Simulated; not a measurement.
# GeSi: the cell at several levels of theory, part 2 of 3

The system is GeSi (zincblende), a generated structure that needn't be the ground state.

Plane waves. Earlier steps stand in the parts before.

### Step 3. Relaxing with r2SCAN

It starts from the cell of step 2.

Contents of input.yaml:

```yaml
crystal:
  lattice:
    - [0.0, 2.7994924616, 2.7994924616]
    - [2.7994924616, 0.0, 2.7994924616]
    - [2.7994924616, 2.7994924616, 0.0]
  atoms:
    - { symbol: Ge, position: [0.0, 0.0, 0.0] }
    - { symbol: Si, position: [0.25, 0.25, 0.25] }
kpoints:
  mp_grid: { grid: [8, 8, 8] }
hamiltonian:
  xc: r2scan
scf:
  occupations: { method: fermi_dirac, width: 0.02 }
relax:
  f_tol: 0.005
  cell: {}
```

Standard output:

```text
Warning: RAYON_NUM_THREADS=2 ignored (pool sized by the plan → 2); use --threads N
Engine: dft, aarch64-unknown-linux-gnu
Pseudopotentials: kind: paw
Pseudopotential: Ge, paw, valence charge 14, recommended cutoff 500 eV (meta_gga), Ge.paw
Pseudopotential: Si, paw, valence charge 4, recommended cutoff 500 eV (meta_gga), Si.paw
Functional definition: r2SCAN
  parameter k0 = 0.174
  parameter k1 = 0.065
  parameter a1 = 4.9479
  exchange = r2scan_x(k0 = k0, k1 = k1, a1 = a1)
  correlation = r2scan_c
Crystal: 2 atoms, lattice volume = 43.880 Å³
Basis set: ecut = 500 eV, 1139 PW (Γ), exchange–correlation on 120×120×120 points (64 copies of the dense FFT grid, shifted against one another)
Bands: 13, of which v1, the nominal top of the filled ones, is band 9 counted from 1 (8 counted from 0)
Symmetry: 24 space group operations
Space group: F-43m (ITA 216), of the structure as read, at distance tolerance 3.5e-5 Å
k-points: 29 of 512 (time reversal used)
Non-local potential: Ge, projectors of the file, l = 0: 2, l = 1: 2, l = 2: 3, l = 3: 1
Non-local potential: Si, projectors of the file, l = 0: 2, l = 1: 2, l = 2: 2
PAW form: soft (Blöchl's): semilocal exchange-correlation on the pseudo side does not see the compensation charge
PAW frozen core: Ge, regenerated for the run's functional (the file was generated under x = pbe(κ = 0.804, μ = 0.2195149727645171), c = pbe(β = 0.06672455060314922))
PAW frozen core: Si, regenerated for the run's functional (the file was generated under x = pbe(κ = 0.804, μ = 0.2195149727645171), c = pbe(β = 0.06672455060314922))
PAW one-centre angular grid: Ge, 590 points (default); XC on 160 Gauss nodes
PAW one-centre angular grid: Si, 302 points (default); XC on 160 Gauss nodes
Initial density: superposition of atomic densities (neutral atoms: chi_scale 0, normalization atom), corrected by the library's trained network
Initial wavefunctions: pseudopotential atomic-orbital guess
Functional: x = r2scan, c = r2scan; τ floored in thin density (d = 2e-4 eV/Å³)
SCF iter   1: F=—  HF=-4941.924976 eV  |F-HF|=—  |Δ(HF+E_count)|=         —  Δρ=5.43e-3  dr2=1.25e-2  dr2_τ=7.03e-3  ethr=1.77e-3  ⟨swp⟩=6.1  Hψ=2479  notcnv=0
preconditioner: auto → none  [insulator: Δε(μ)=0.830 eV  Ē_g=10.129 eV  σ=0.020 eV  W_gap=1.00  n_scr=14 (ndim 8)  ℏωp=15.9 eV  f_vac=0.007  D(μ)=0.00/eV (n_scr^D=0)  ε∞_Penn≈3.5]
SCF iter   2: F=—  HF=-4941.932393 eV  |F-HF|=—  |Δ(HF+E_count)|=   7.42e-3  Δρ=1.73e-3  dr2=1.28e-3  dr2_τ=2.66e-5  ethr=6.93e-5  ⟨swp⟩=2.6  Hψ=1011  notcnv=0
SCF iter   3: F=—  HF=-4941.932007 eV  |F-HF|=—  |Δ(HF+E_count)|=   3.86e-4  Δρ=1.02e-3  dr2=2.40e-4  dr2_τ=2.10e-6  ethr=7.13e-6  ⟨swp⟩=2.0  Hψ=750  notcnv=0
SCF iter   4: F=—  HF=-4941.932057 eV  |F-HF|=—  |Δ(HF+E_count)|=   5.00e-5  Δρ=8.18e-5  dr2=1.78e-6  dr2_τ=3.98e-8  ethr=1.33e-6  ⟨swp⟩=2.0  Hψ=493  notcnv=0
SCF iter   5: F=—  HF=-4941.932057 eV  |F-HF|=—  |Δ(HF+E_count)|=   3.70e-7  Δρ=1.39e-5  dr2=3.93e-8  dr2_τ=9.11e-10  ethr=9.89e-9  ⟨swp⟩=2.0  Hψ=638  notcnv=0
SCF iter   6: F=-4941.932057 eV  HF=-4941.932057 eV  |F-HF|=2.22e-9  |Δ(HF+E_count)|=   3.09e-8  Δρ=2.04e-6  dr2=1.30e-9  dr2_τ=5.44e-11  ethr=2.18e-10  ⟨swp⟩=2.0  Hψ=1247  notcnv=0
SCF 1 converged in 6 iterations: F = -4941.932057 eV  dr2 = 1.30e-9
relax step   1: F+E_penalty+E_count = -4941.93205700 eV  Δ(F+E_penalty+E_count) = +0.000e0 eV  max|allowed force component| = 2.868e-16 eV/Å  Δτ_max = 0.0000 Å  P = -2.301 GPa  Ω = 43.880 Å³  (6 SCF iters, dr2 threshold 1.00e-7 eV, accepted)
Crystal: 2 atoms, lattice volume = 42.810 Å³
Basis set: ecut = 500 eV, 1067 PW (Γ), exchange–correlation on 120×120×120 points (64 copies of the dense FFT grid, shifted against one another)
Initial density: handed on by an earlier stage of this run
Initial wavefunctions: those handed on with the density
iter 1 solved again at ethr=4.23e-6 eV; its pass at ethr=3.10e-3 eV (dr2=7.62e-4 eV) is discarded
SCF iter   1: F=—  HF=-4941.938113 eV  |F-HF|=—  |Δ(HF+E_count)|=         —  Δρ=1.08e-3  dr2=7.27e-4  dr2_τ=7.08e-4  ethr=4.23e-6  ⟨swp⟩=2.0  Hψ=2596  notcnv=0
automatic band count: iteration 1 solves 12 bands in place of 13: the levels show a gap, and the empty bands left out lie too high to hold charge; the band table lists the bands solved (type scf.n_extra_bands for more)
preconditioner: auto → none  [insulator: Δε(μ)=0.807 eV  Ē_g=9.471 eV  σ=0.020 eV  W_gap=1.00  n_scr=14 (ndim 8)  ℏωp=16.1 eV  f_vac=0.001  D(μ)=0.00/eV (n_scr^D=0)  ε∞_Penn≈3.9]
SCF iter   2: F=—  HF=-4941.941289 eV  |F-HF|=—  |Δ(HF+E_count)|=   3.18e-3  Δρ=6.41e-4  dr2=2.04e-4  dr2_τ=1.11e-6  ethr=4.04e-6  ⟨swp⟩=2.0  Hψ=551  notcnv=0
SCF iter   3: F=—  HF=-4941.941339 eV  |F-HF|=—  |Δ(HF+E_count)|=   5.01e-5  Δρ=3.11e-4  dr2=7.18e-5  dr2_τ=4.89e-7  ethr=1.13e-6  ⟨swp⟩=2.0  Hψ=609  notcnv=0
SCF iter   4: F=—  HF=-4941.941305 eV  |F-HF|=—  |Δ(HF+E_count)|=   3.39e-5  Δρ=6.87e-5  dr2=3.38e-6  dr2_τ=2.44e-8  ethr=3.99e-7  ⟨swp⟩=2.0  Hψ=609  notcnv=0
SCF iter   5: F=—  HF=-4941.941304 eV  |F-HF|=—  |Δ(HF+E_count)|=   7.76e-7  Δρ=2.53e-5  dr2=2.23e-7  dr2_τ=5.31e-9  ethr=1.88e-8  ⟨swp⟩=2.0  Hψ=462  notcnv=0
SCF iter   6: F=-4941.941304 eV  HF=-4941.941304 eV  |F-HF|=1.56e-8  |Δ(HF+E_count)|=   1.39e-8  Δρ=1.06e-5  dr2=5.51e-8  dr2_τ=4.40e-10  ethr=1.11e-9  ⟨swp⟩=4.0  Hψ=1189  notcnv=0
SCF 2 converged in 6 iterations: F = -4941.941304 eV  dr2 = 5.51e-8
relax step   2: F+E_penalty+E_count = -4941.94130419 eV  Δ(F+E_penalty+E_count) = -9.247e-3 eV  max|allowed force component| = 7.517e-17 eV/Å  Δτ_max = 0.0000 Å  P = -0.363 GPa  Ω = 42.810 Å³  energy of the carried Pulay correction = +2.001e-4 eV  (6 SCF iters, dr2 threshold 2.00e-7 eV, accepted)
Crystal: 2 atoms, lattice volume = 42.615 Å³
iter 1 solved again at ethr=1.60e-7 eV; its pass at ethr=3.10e-3 eV (dr2=2.88e-5 eV) is discarded
SCF iter   1: F=—  HF=-4941.941437 eV  |F-HF|=—  |Δ(HF+E_count)|=         —  Δρ=2.07e-4  dr2=2.64e-5  dr2_τ=2.47e-5  ethr=1.60e-7  ⟨swp⟩=2.0  Hψ=2544  notcnv=0
automatic band count: iteration 1 solves 12 bands in place of 13: the levels show a gap, and the empty bands left out lie too high to hold charge; the band table lists the bands solved (type scf.n_extra_bands for more)
preconditioner: auto → none  [insulator: Δε(μ)=0.805 eV  Ē_g=9.487 eV  σ=0.020 eV  W_gap=1.00  n_scr=14 (ndim 8)  ℏωp=16.1 eV  f_vac=0.003  D(μ)=0.00/eV (n_scr^D=0)  ε∞_Penn≈3.9]
SCF iter   2: F=—  HF=-4941.941551 eV  |F-HF|=—  |Δ(HF+E_count)|=   1.14e-4  Δρ=1.24e-4  dr2=7.58e-6  dr2_τ=4.08e-8  ethr=1.47e-7  ⟨swp⟩=2.0  Hψ=464  notcnv=0
SCF iter   3: F=—  HF=-4941.941553 eV  |F-HF|=—  |Δ(HF+E_count)|=   1.94e-6  Δρ=6.12e-5  dr2=2.84e-6  dr2_τ=1.85e-8  ethr=4.21e-8  ⟨swp⟩=2.0  Hψ=609  notcnv=0
SCF iter   4: F=-4941.941552 eV  HF=-4941.941552 eV  |F-HF|=7.24e-8  |Δ(HF+E_count)|=   1.32e-6  Δρ=1.40e-5  dr2=1.39e-7  dr2_τ=9.09e-10  ethr=1.11e-9  ⟨swp⟩=3.1  Hψ=1451  notcnv=0
SCF 3 converged in 4 iterations: F = -4941.941552 eV  dr2 = 1.39e-7
relax step   3: F+E_penalty+E_count = -4941.94155165 eV  Δ(F+E_penalty+E_count) = -2.475e-4 eV  max|allowed force component| = 7.748e-17 eV/Å  Δτ_max = 0.0000 Å  P = +0.019 GPa  Ω = 42.615 Å³  energy of the carried Pulay correction = +2.371e-4 eV  (4 SCF iters, dr2 threshold 2.00e-7 eV, accepted)
Initial wavefunctions: pseudopotential atomic-orbital guess (no wavefunctions were taken with the density)
iter 1 solved again at ethr=2.52e-7 eV; its pass at ethr=3.10e-3 eV (dr2=4.54e-5 eV) is discarded
SCF iter   1: F=—  HF=-4941.941324 eV  |F-HF|=—  |Δ(HF+E_count)|=         —  Δρ=2.40e-5  dr2=1.67e-7  dr2_τ=1.22e-7  ethr=2.52e-7  ⟨swp⟩=2.4  Hψ=3373  notcnv=0
preconditioner: auto → none  [insulator: Δε(μ)=0.806 eV  Ē_g=10.270 eV  σ=0.020 eV  W_gap=1.00  n_scr=14 (ndim 8)  ℏωp=16.1 eV  f_vac=0.003  D(μ)=0.00/eV (n_scr^D=0)  ε∞_Penn≈3.5]
SCF iter   2: F=—  HF=-4941.941326 eV  |F-HF|=—  |Δ(HF+E_count)|=   2.02e-6  Δρ=1.33e-5  dr2=3.06e-8  dr2_τ=1.48e-9  ethr=9.25e-10  ⟨swp⟩=2.0  Hψ=638  notcnv=0
SCF iter   3: F=—  HF=-4941.941326 eV  |F-HF|=—  |Δ(HF+E_count)|=   2.87e-8  Δρ=4.18e-6  dr2=3.42e-9  dr2_τ=2.30e-10  ethr=1.70e-10  ⟨swp⟩=2.9  Hψ=623  notcnv=0
SCF iter   4: F=—  HF=-4941.941326 eV  |F-HF|=—  |Δ(HF+E_count)|=   3.65e-9  Δρ=8.34e-7  dr2=1.19e-10  dr2_τ=4.87e-12  ethr=1.90e-11  ⟨swp⟩=2.0  Hψ=638  notcnv=0
SCF iter   5: F=-4941.941326 eV  HF=-4941.941326 eV  |F-HF|=1.46e-11  |Δ(HF+E_count)|=  1.00e-10  Δρ=1.49e-7  dr2=1.04e-11  dr2_τ=4.10e-13  ethr=1.00e-12  ⟨swp⟩=5.9  Hψ=1597  notcnv=0
SCF 4 converged in 5 iterations: F = -4941.941326 eV  dr2 = 1.04e-11
relax step   4: F+E_penalty+E_count = -4941.94132626 eV  Δ(F+E_penalty+E_count) = +2.254e-4 eV  max|allowed force component| = 7.286e-17 eV/Å  Δτ_max = 0.0000 Å  P = +0.016 GPa  Ω = 42.615 Å³  stress off target by 1.64e-2 GPa  SCF on the basis re-selected at this cell (its energy is not comparable with the rows above)  (5 SCF iters)
basis re-selected at this cell: Δ(F+E_penalty+E_count) = +2.254e-4 eV, ΔP = -0.003 GPa vs the last step (what re-selecting the basis moved, of the pressure what is left beyond the Pulay correction that the steps carried, after the strain that the cell walked since its last selection, with what the two solves' SCF thresholds leave and, on support functions, any second-order correction that the steps lacked; it is no measure of the basis error at this ecutwfc). This SCF's stress stands 1.64e-2 GPa from its target on what of the cell is left free (relax.cell.stress_tol is 5.00e-2 GPa) and its largest allowed force component is 7.29e-17 eV/Å (relax.f_tol is 5.00e-3 eV/Å): within both
SCF converged after 5 iterations
Free energy (F): -4941.941326 eV
Harris-Foulkes:  -4941.941326 eV  (|F-HF|=1.46e-11)
Internal energy: -4941.941326 eV  (E = F + TS)
E sigma→0 (E₀):  -4941.941326 eV
Fermi energy:    7.741113 eV
--- Per-component energies (eV) ---
  E_band       = -161.457547
  E_kinetic    = 151.524430
  E_local      = -2651.004478  (includes V_loc(G=0)·N_el)
  E_nonlocal   = 445.315009
  E_hartree    = 1166.853000
  E_xc         = -120.702410
  E_vxc        = -117.785092  (∫ρ·V_xc dr)
  E_paw        = -2553.992531  (= ΣΔE_a)
  E_vpaw       = -328.970199  (= ΣTr[D̂ρ^β])
  E_aug_tail   = 0.000022  (compensation charges beyond the density's cutoff)
  E_vtau       = 5.756816  (kinetic-family band-sum trace: ∫τ·v_τ [+ j·A + Jᵃ·Aᵃ] dr)
  E_ewald      = -1378.772170
  E_core_change = -1.162199  (= ΣΔE_core)
  E_smearing   = -0.000000  (= −TS)
  E_closure    = 0.000000  (closes the sum)
  Σ components = -4941.941326   (vs F -4941.941326, Δ=0.00e0)
--- Forces (eV/Å), atoms counted from 1 ---
  atom   1  Ge     0.00000000    -0.00000000    -0.00000000
  atom   2  Si    -0.00000000    -0.00000000     0.00000000
  max |Σ_I F_I| component: 4.63e-17 eV/Å
--- Stress (GPa, compression-positive) ---
        0.016434       0.000000       0.000000
       -0.000000       0.016434       0.000000
        0.000000       0.000000       0.016434
  P = ⅓ Tr σ = 0.0164 GPa (0.164 kbar)
--- Relaxed structure (3 steps of the walk, 3 accepted, 1 SCFs on fresh bases) ---
  F+E_penalty+E_count = -4941.94132626 eV   max|allowed force component| = 7.286e-17 eV/Å   (the final SCF, on the basis selected at the relaxed cell)
  cell:  # Å, volume = 42.6153 Å³
    - [1.4458118143341237e-33, 2.772331275397446, 2.772331275397446]
    - [2.772331275397446, 1.020985171091454e-32, 2.772331275397446]
    - [2.772331275397446, 2.772331275397446, 1.0394558947107005e-32]
  atoms:
    - { symbol: Ge, position: [-1.0892649722908343e-33, 8.88610898447786e-34, 1.1752595753664265e-33] }
    - { symbol: Si, position: [0.25, 0.25, 0.25] }
```

Wall time 7.9 s (2 threads of an Arm CPU, shared host); peak memory 0.44 GiB.

Ionic steps:

| step | energy change (meV/atom) | largest force (eV/Å) | pressure (GPa) | volume (Å³/atom) |
| --- | --- | --- | --- | --- |
| 1 | 0.0 | 0.0000 | -2.30 | 21.940 |
| 2 | -4.6 | 0.0000 | -0.36 | 21.405 |
| 3 | -4.7 | 0.0000 | 0.02 | 21.308 |
| 4 | -4.6 | 0.0000 | 0.02 | 21.308 |

Step 4 solves the same cell on a plane-wave basis chosen anew, so the energy can jump there without a move.

The table lists every geometry solved, with passes on a fresh basis, whose energies don't compare exactly with the rows above.

```
                       before   after   change
                a (Å)   5.599   5.545  -0.97 %
     volume (Å³/atom)  21.940  21.308  -2.88 %
shortest distance (Å)   2.424   2.401  -0.97 %
          space group   F-43m   F-43m     same
```

### Step 4. Relaxing with PBEsol

Start: the result of step 2.

Edit input.yaml of step 3 so:

```diff
@@ -11,3 +11,3 @@
 hamiltonian:
-  xc: r2scan
+  xc: pbesol
 scf:
```

Standard output:

```text
Warning: RAYON_NUM_THREADS=2 ignored (pool sized by the plan → 2); use --threads N
[... 4 set-up lines as earlier in the session ...]
Functional definition: PBEsol
  exchange = pbesol_x
  correlation = pbesol_c
Crystal: 2 atoms, lattice volume = 43.880 Å³
Basis set: ecut = 420 eV, 869 PW (Γ), exchange–correlation on 54×54×54 points (8 copies of the dense FFT grid, shifted against one another)
Bands: 13, of which v1, the nominal top of the filled ones, is band 9 counted from 1 (8 counted from 0)
[... 2 set-up lines as earlier in the session ...]
k-points: 29 of 512 (time reversal used)
[... 3 set-up lines as earlier in the session ...]
PAW frozen core: Ge, regenerated for the run's functional, and the local potential with it (the file was generated under x = pbe(κ = 0.804, μ = 0.2195149727645171), c = pbe(β = 0.06672455060314922))
PAW frozen core: Si, regenerated for the run's functional, and the local potential with it (the file was generated under x = pbe(κ = 0.804, μ = 0.2195149727645171), c = pbe(β = 0.06672455060314922))
[... 4 set-up lines as earlier in the session ...]
Functional: x = pbesol(κ = 0.804, μ = 0.12345679012345678), c = pbesol(β = 0.046)
SCF iter   1: F=—  HF=-4874.941274 eV  |F-HF|=—  |Δ(HF+E_count)|=         —  Δρ=2.94e-3  dr2=4.91e-3  ethr=1.77e-3  ⟨swp⟩=6.0  Hψ=2456  notcnv=0
preconditioner: auto → none  [insulator: Δε(μ)=0.527 eV  Ē_g=9.482 eV  σ=0.020 eV  W_gap=1.00  n_scr=14 (ndim 8)  ℏωp=15.9 eV  f_vac=0.008  D(μ)=0.00/eV (n_scr^D=0)  ε∞_Penn≈3.8]
SCF iter   2: F=—  HF=-4874.939814 eV  |F-HF|=—  |Δ(HF+E_count)|=   1.46e-3  Δρ=1.25e-3  dr2=6.32e-4  ethr=2.73e-5  ⟨swp⟩=2.1  Hψ=747  notcnv=0
SCF iter   3: F=—  HF=-4874.939819 eV  |F-HF|=—  |Δ(HF+E_count)|=   5.72e-6  Δρ=3.33e-4  dr2=5.04e-5  ethr=3.51e-6  ⟨swp⟩=2.0  Hψ=644  notcnv=0
SCF iter   4: F=—  HF=-4874.939790 eV  |F-HF|=—  |Δ(HF+E_count)|=   2.94e-5  Δρ=1.29e-4  dr2=5.25e-6  ethr=2.80e-7  ⟨swp⟩=2.0  Hψ=636  notcnv=0
SCF iter   5: F=—  HF=-4874.939793 eV  |F-HF|=—  |Δ(HF+E_count)|=   2.83e-6  Δρ=4.77e-5  dr2=4.42e-7  ethr=2.92e-8  ⟨swp⟩=2.0  Hψ=610  notcnv=0
SCF iter   6: F=-4874.939792 eV  HF=-4874.939792 eV  |F-HF|=8.11e-8  |Δ(HF+E_count)|=   4.66e-7  Δρ=1.58e-5  dr2=4.68e-8  ethr=5.56e-10  ⟨swp⟩=4.0  Hψ=1276  notcnv=0
SCF 1 converged in 6 iterations: F = -4874.939792 eV  dr2 = 4.68e-8
relax step   1: F+E_penalty+E_count = -4874.93979230 eV  Δ(F+E_penalty+E_count) = +0.000e0 eV  max|allowed force component| = 3.053e-16 eV/Å  Δτ_max = 0.0000 Å  P = -2.411 GPa  Ω = 43.880 Å³  (6 SCF iters, dr2 threshold 1.00e-7 eV, accepted)
Crystal: 2 atoms, lattice volume = 42.759 Å³
[... 2 set-up lines as earlier in the session ...]
iter 1 solved again at ethr=4.93e-6 eV; its pass at ethr=3.10e-3 eV (dr2=8.87e-4 eV) is discarded
SCF iter   1: F=—  HF=-4874.950445 eV  |F-HF|=—  |Δ(HF+E_count)|=         —  Δρ=1.29e-3  dr2=9.24e-4  ethr=4.93e-6  ⟨swp⟩=2.0  Hψ=2693  notcnv=0
preconditioner: auto → none  [insulator: Δε(μ)=0.520 eV  Ē_g=9.631 eV  σ=0.020 eV  W_gap=1.00  n_scr=14 (ndim 8)  ℏωp=16.1 eV  f_vac=0.000  D(μ)=0.00/eV (n_scr^D=0)  ε∞_Penn≈3.8]
SCF iter   2: F=—  HF=-4874.950250 eV  |F-HF|=—  |Δ(HF+E_count)|=   1.95e-4  Δρ=5.38e-4  dr2=1.39e-4  ethr=4.93e-6  ⟨swp⟩=1.1  Hψ=385  notcnv=0
SCF iter   3: F=—  HF=-4874.950248 eV  |F-HF|=—  |Δ(HF+E_count)|=   2.23e-6  Δρ=7.75e-5  dr2=1.45e-6  ethr=7.71e-7  ⟨swp⟩=2.0  Hψ=483  notcnv=0
SCF iter   4: F=-4874.950248 eV  HF=-4874.950248 eV  |F-HF|=6.52e-8  |Δ(HF+E_count)|=   4.52e-7  Δρ=2.15e-5  dr2=1.45e-7  ethr=1.11e-9  ⟨swp⟩=4.9  Hψ=1320  notcnv=0
SCF 2 converged in 4 iterations: F = -4874.950248 eV  dr2 = 1.45e-7
relax step   2: F+E_penalty+E_count = -4874.95024841 eV  Δ(F+E_penalty+E_count) = -1.046e-2 eV  max|allowed force component| = 3.238e-17 eV/Å  Δτ_max = 0.0000 Å  P = -0.480 GPa  Ω = 42.759 Å³  energy of the carried Pulay correction = +1.765e-4 eV  (4 SCF iters, dr2 threshold 2.00e-7 eV, accepted)
Crystal: 2 atoms, lattice volume = 42.489 Å³
iter 1 solved again at ethr=3.18e-7 eV; its pass at ethr=3.10e-3 eV (dr2=5.73e-5 eV) is discarded
SCF iter   1: F=—  HF=-4874.950677 eV  |F-HF|=—  |Δ(HF+E_count)|=         —  Δρ=3.24e-4  dr2=5.82e-5  ethr=3.18e-7  ⟨swp⟩=2.0  Hψ=2606  notcnv=0
preconditioner: auto → none  [insulator: Δε(μ)=0.503 eV  Ē_g=9.663 eV  σ=0.020 eV  W_gap=1.00  n_scr=14 (ndim 8)  ℏωp=16.1 eV  f_vac=0.000  D(μ)=0.00/eV (n_scr^D=0)  ε∞_Penn≈3.8]
SCF iter   2: F=—  HF=-4874.950677 eV  |F-HF|=—  |Δ(HF+E_count)|=   2.65e-8  Δρ=1.38e-4  dr2=9.07e-6  ethr=3.18e-7  ⟨swp⟩=1.0  Hψ=377  notcnv=0
SCF iter   3: F=-4874.950677 eV  HF=-4874.950677 eV  |F-HF|=2.42e-8  |Δ(HF+E_count)|=   2.06e-7  Δρ=2.03e-5  dr2=8.91e-8  ethr=1.11e-9  ⟨swp⟩=3.2  Hψ=1510  notcnv=0
SCF 3 converged in 3 iterations: F = -4874.950677 eV  dr2 = 8.91e-8
relax step   3: F+E_penalty+E_count = -4874.95067670 eV  Δ(F+E_penalty+E_count) = -4.283e-4 eV  max|allowed force component| = 6.014e-17 eV/Å  Δτ_max = 0.0000 Å  P = +0.028 GPa  Ω = 42.489 Å³  energy of the carried Pulay correction = +2.197e-4 eV  (3 SCF iters, dr2 threshold 2.00e-7 eV, accepted)
[... 1 set-up line as earlier in the session ...]
iter 1 solved again at ethr=2.58e-7 eV; its pass at ethr=3.10e-3 eV (dr2=4.64e-5 eV) is discarded
SCF iter   1: F=—  HF=-4874.950477 eV  |F-HF|=—  |Δ(HF+E_count)|=         —  Δρ=2.43e-5  dr2=9.34e-8  ethr=2.58e-7  ⟨swp⟩=2.4  Hψ=3310  notcnv=0
preconditioner: auto → none  [insulator: Δε(μ)=0.501 eV  Ē_g=9.662 eV  σ=0.020 eV  W_gap=1.00  n_scr=14 (ndim 8)  ℏωp=16.1 eV  f_vac=0.001  D(μ)=0.00/eV (n_scr^D=0)  ε∞_Penn≈3.8]
SCF iter   2: F=—  HF=-4874.950488 eV  |F-HF|=—  |Δ(HF+E_count)|=   1.12e-5  Δρ=1.32e-5  dr2=3.88e-8  ethr=5.19e-10  ⟨swp⟩=2.0  Hψ=632  notcnv=0
SCF iter   3: F=—  HF=-4874.950488 eV  |F-HF|=—  |Δ(HF+E_count)|=   2.81e-8  Δρ=3.97e-6  dr2=4.64e-9  ethr=2.15e-10  ⟨swp⟩=2.4  Hψ=517  notcnv=0
SCF iter   4: F=—  HF=-4874.950488 eV  |F-HF|=—  |Δ(HF+E_count)|=   2.64e-9  Δρ=9.48e-7  dr2=3.92e-10  ethr=2.58e-11  ⟨swp⟩=2.0  Hψ=636  notcnv=0
SCF iter   5: F=-4874.950488 eV  HF=-4874.950488 eV  |F-HF|=1.18e-11  |Δ(HF+E_count)|=  5.73e-11  Δρ=1.55e-7  dr2=1.07e-11  ethr=1.00e-12  ⟨swp⟩=4.1  Hψ=1769  notcnv=0
SCF 4 converged in 5 iterations: F = -4874.950488 eV  dr2 = 1.07e-11
relax step   4: F+E_penalty+E_count = -4874.95048828 eV  Δ(F+E_penalty+E_count) = +1.884e-4 eV  max|allowed force component| = 8.789e-17 eV/Å  Δτ_max = 0.0000 Å  P = +0.024 GPa  Ω = 42.489 Å³  stress off target by 2.40e-2 GPa  SCF on the basis re-selected at this cell (its energy is not comparable with the rows above)  (5 SCF iters)
basis re-selected at this cell: Δ(F+E_penalty+E_count) = +1.884e-4 eV, ΔP = -0.004 GPa vs the last step (what re-selecting the basis moved, of the pressure what is left beyond the Pulay correction that the steps carried, after the strain that the cell walked since its last selection, with what the two solves' SCF thresholds leave and, on support functions, any second-order correction that the steps lacked; it is no measure of the basis error at this ecutwfc). This SCF's stress stands 2.40e-2 GPa from its target on what of the cell is left free (relax.cell.stress_tol is 5.00e-2 GPa) and its largest allowed force component is 8.79e-17 eV/Å (relax.f_tol is 5.00e-3 eV/Å): within both
SCF converged after 5 iterations
Free energy (F): -4874.950488 eV
Harris-Foulkes:  -4874.950488 eV  (|F-HF|=1.18e-11)
Internal energy: -4874.950488 eV  (E = F + TS)
E sigma→0 (E₀):  -4874.950488 eV
Entropy (-TS):   -0.000000 eV (-0.000 meV/atom)
Fermi energy:    7.667159 eV
--- Per-component energies (eV) ---
  E_band       = -152.773590
  E_kinetic    = 151.885990
  E_local      = -2649.304490  (includes V_loc(G=0)·N_el)
  E_nonlocal   = 446.666858
  E_hartree    = 1163.225321
  E_xc         = -129.686840
  E_vxc        = -111.637951  (∫ρ·V_xc dr)
  E_paw        = -2478.554176  (= ΣΔE_a)
  E_vpaw       = -316.834812  (= ΣTr[D̂ρ^β])
  E_aug_tail   = 0.000259  (compensation charges beyond the density's cutoff)
  E_ewald      = -1380.132906
  E_core_change = 0.949497  (= ΣΔE_core)
  E_smearing   = -0.000000  (= −TS)
  E_closure    = -0.000000  (closes the sum)
  Σ components = -4874.950488   (vs F -4874.950488, Δ=0.00e0)
--- Forces (eV/Å), atoms counted from 1 ---
  atom   1  Ge     0.00000000     0.00000000    -0.00000000
  atom   2  Si    -0.00000000    -0.00000000     0.00000000
  max |Σ_I F_I| component: 8.33e-17 eV/Å
--- Stress (GPa, compression-positive) ---
        0.024009      -0.000000      -0.000000
       -0.000000       0.024009       0.000000
       -0.000000       0.000000       0.024009
  P = ⅓ Tr σ = 0.0240 GPa (0.240 kbar)
--- Relaxed structure (3 steps of the walk, 3 accepted, 1 SCFs on fresh bases) ---
  F+E_penalty+E_count = -4874.95048828 eV   max|allowed force component| = 8.789e-17 eV/Å   (the final SCF, on the basis selected at the relaxed cell)
  cell:  # Å, volume = 42.4894 Å³
    - [-1.0827665569903126e-34, 2.7695979081308564, 2.7695979081308564]
    - [2.7695979081308564, 7.165366921259423e-33, 2.7695979081308564]
    - [2.7695979081308564, 2.7695979081308564, 7.82139607049473e-33]
  atoms:
    - { symbol: Ge, position: [-1.3372160778254585e-33, 1.417477707362678e-33, 1.4490090618237285e-33] }
    - { symbol: Si, position: [0.25, 0.25, 0.25] }
```

Run time: 3.8 s. Hardware: 2 threads of an Arm CPU, shared host; peak memory 0.31 GiB.

The steps:

| step | energy change (meV/atom) | largest force (eV/Å) | pressure (GPa) | volume (Å³/atom) |
| --- | --- | --- | --- | --- |
| 1 | 0.0 | 0.0000 | -2.41 | 21.940 |
| 2 | -5.2 | 0.0000 | -0.48 | 21.380 |
| 3 | -5.4 | 0.0000 | 0.03 | 21.245 |
| 4 | -5.3 | 0.0000 | 0.02 | 21.245 |

Step 4 solves the same cell on a plane-wave basis chosen anew, so the energy can jump there without a move.

The table lists every geometry solved, with passes on a fresh basis, whose energies don't compare exactly with the rows above.

|  | before | after | change |
| --- | --- | --- | --- |
| a (Å) | 5.599 | 5.539 | -1.07 % |
| volume (Å³/atom) | 21.940 | 21.245 | -3.17 % |
| shortest distance (Å) | 2.424 | 2.399 | -1.07 % |
| space group | F-43m | F-43m | same |

(Part 2 of 3 ends here.)
